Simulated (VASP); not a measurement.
The system is Ga2AsN.

```
Ga N As
1.0
     0.00000   -2.56430   -2.56430
    -2.56430    0.00000   -2.56430
     2.56430    2.56430   -5.12859
Ga N As
2 1 1
Cartesian
  0.0000 0.0000 -5.1286
  0.0000 0.0000 0.0000
  -1.2821 -1.2821 -6.4107
  1.2821 1.2821 -6.4107
```

The cell comes from a database or a generator and needn't be the stable form of this composition.

| Property | Result |
| --- | --- |
| Program | VASP 6.6.1 |
| Task | relaxation of cell and atoms |
| Functional | PBEsol |
| Potentials or basis | VASP PAW PBE potentials, release 64 (Ga_d, N, As) |
| Cutoff | 600 eV |
| k mesh | 3 × 3 × 3 |
| Occupations | gaussian, width 0.02 eV |
| Spin | no spin polarisation |

At the start: pressure 5.7 GPa; volume 16.86 Å³/atom.

Question: How do energy, volume and symmetry change on relaxing?

Answer: Over 15 steps the energy falls by 307.3 meV/atom and the volume is 16.90 Å³/atom (+0.2 %); space group R3m (No. 160, to 0.05 Å).

Step by step:
| step | energy change (eV) | largest force (eV/Å) | pressure (GPa) | volume (Å³) |
| --- | --- | --- | --- | --- |
| 1 | 0.0000 | 4.3975 | 5.68 | 67.45 |
| 2 | -0.9911 | 1.2385 | -6.18 | 73.44 |
| 3 | -0.9942 | 1.1609 | -6.43 | 73.76 |
| 4 | -1.1189 | 1.4231 | 2.70 | 67.17 |
| 5 | -1.1518 | 0.6276 | -0.69 | 69.07 |
| 6 | -1.2118 | 0.4695 | 0.95 | 67.33 |
| 7 | -1.2153 | 0.4601 | 1.45 | 66.84 |
| 8 | -1.2268 | 0.1703 | -0.46 | 67.76 |
| 9 | -1.2282 | 0.1449 | 0.00 | 67.53 |
| 10 | -1.2289 | 0.0497 | 0.10 | 67.53 |
| 11 | -1.2289 | 0.0373 | 0.10 | 67.53 |
| 12 | -1.2290 | 0.0077 | -0.02 | 67.62 |
| 13 | -1.2290 | 0.0056 | -0.03 | 67.63 |
| 14 | -1.2290 | 0.0045 | 0.05 | 67.60 |
| 15 | -1.2290 | 0.0039 | 0.00 | 67.61 |

Final structure:
```yaml
crystal:
  lattice:
    - [0.00000, -2.55017, -2.55017]
    - [-2.55017, 0.00000, -2.55017]
    - [2.61525, 2.61525, -5.16542]
  atoms:
    - { symbol: Ga, position: [0.51490, 0.51490, 0.45529] }
    - { symbol: Ga, position: [0.98229, 0.98229, 0.05312] }
    - { symbol: N, position: [0.87505, 0.87505, 0.37486] }
    - { symbol: As, position: [0.37776, 0.37776, 0.86673] }
```

Caveat: the k mesh is coarse (spacing up to 0.68 Å⁻¹), so the values aren't converged; the PAW data sets were made with another functional, which shifts forces and pressure a little.

The PBEsol cell relaxation behind this (4 atoms in its input) needed 2.6 min (wall time) on one MPI rank of Intel Xeon Platinum 8488C (Sapphire Rapids). The command was `mpirun -np 1 vasp_std > vasp.out`. The host was shared with other jobs.
